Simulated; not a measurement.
The elements of this relaxed trial crystal are hidden behind letters.

```
lattice vectors (Å)
   5.3495   -1.9005    0.0000
   5.3495    1.9005    0.0000
  -2.2277    0.0000    4.8593
fractional positions
X 0.7332 0.7332 0.3585
X 0.2668 0.2668 0.6415
Z 0.0713 0.0713 0.7598
Z 0.9287 0.9287 0.2402
Q 0.5000 0.5000 0.0000
```

These are results of DFT PBE, scalar-relativistic, plane waves, PAW, not measurements. The final run on the 5-atom cell used 420 eV, a Γ-centred 10×8×8 mesh, 0.10 eV smearing and no spin polarisation.

| Quantity | Value |
| --- | --- |
| Space group | C2/m (No. 12) |
| Conventional cell | a = 10.699 Å, b = 3.801 Å, c = 5.346 Å, β = 114.6° |
| Volume per atom | 19.76 Å³ |
| Density | 3.91 g/cm³ |
| Energy over the elements | +0.27 eV/atom |
| Gap on the 10×8×8 mesh of the 5-atom cell | 0 eV (a metal) |

Energies are uncorrected and count from the elements' standard states at the same level.

Question: X is a p-block element of period 3, Z is a p-block element of period 4 and Q is a p-block element of period 3. Which elements are they?

Answer: X = Si, Z = Ge, Q = P, so the formula is Si2Ge2P. Density times volume gives a mean mass of 3.91 × 19.76/1.6605 = 46.5 u per atom, and this set has 46.5 u. Around Si lie 2 Si at 2.36 Å, 1 Ge at 2.42 Å and 1 P at 2.43 Å; Ge is surrounded by 1 Si at 2.42 Å, 1 Ge at 2.55 Å and 2 P at 2.58 Å; around P lie 2 Si at 2.43 Å and 4 Ge at 2.58 Å. Other sets within the hints have nearly the same mass, so mass alone doesn't settle it; this one was computed.

The end has P-1 (No. 2) at a tolerance of 0.01 Å; the cell shown is made exact in the group found at 0.05 Å. The cell is a metal run without spin; a magnetic state may lie lower. This cell was reached by moving the atoms of another relaxed cell at random and relaxing again, last within the group found; it had no such test of its own. Another cell of Si2Ge2P relaxed alike, in R-3m, lies 45 meV/atom lower, so this cell isn't the stable form at this level.

Wall-clock times with 5 atoms in the input, where recorded: PBE single point, 5.2 s; PBE cell relaxation (3 runs), 16 s to 3 min each. They ran on one thread of Intel Xeon Platinum 8488C (Sapphire Rapids). Launch command: `dft run input.yaml --threads 1 --pin off --max-ram 2560MiB --backend cpu --events-out ev --progress --plain --runs-dir out`. Each time covers all that its run computed. The hosts were shared, so the times are rough. The program was a development build.
